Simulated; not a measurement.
BaO in the CsCl-type structure (r2SCAN geometry), in the program:

```
Ba O
1.0
     3.31891    0.00000    0.00000
     0.00000    3.31891    0.00000
     0.00000    0.00000    3.31891
Ba O
1 1
Direct
  0.00000 0.00000 0.00000
  0.50000 0.50000 0.50000
```

G0W0@PBE with 137 empty bands, a screening cutoff of 140 eV and a 4×4×4 mesh (PAW, contour deformation) gives 2.867 eV over the mesh points, from a PBE gap of 1.855 eV; it sums over 145 bands with 147 plane waves in the screening and a wave cutoff of 420 eV. No extrapolation in bands, cutoff or mesh was made for G0W0. No spin polarisation. The prototype was imposed, so other structures may be more stable.

**Question.** Estimate the gap with frequency model Godby-Needs pole.

**Answer.** 2.825 eV (-0.042 eV), from a Kohn-Sham gap of 1.855 eV.

**Question.** Estimate the gap with empty bands 59, screening cutoff 80 eV.

**Answer.** 2.779 eV (-0.088 eV), from a Kohn-Sham gap of 1.855 eV.

**Question.** Estimate the gap with mesh 6×6×6, empty bands 59, screening cutoff 80 eV.

**Answer.** 2.815 eV (-0.052 eV), from a Kohn-Sham gap of 1.858 eV.

The runs are scalar-relativistic, without spin-orbit coupling.

Cost: 4 timed runs behind this (inputs of 2 atoms) took 3.4 to 16 s of wall time each, on 2 threads of Arm Neoverse V1. Launch command: `dft run input.yaml --threads 2 --pin off --max-ram 3686MiB --backend cpu --events-out ev --progress --plain --runs-dir out`. The hosts were shared, so the times are rough. The program was a development build.
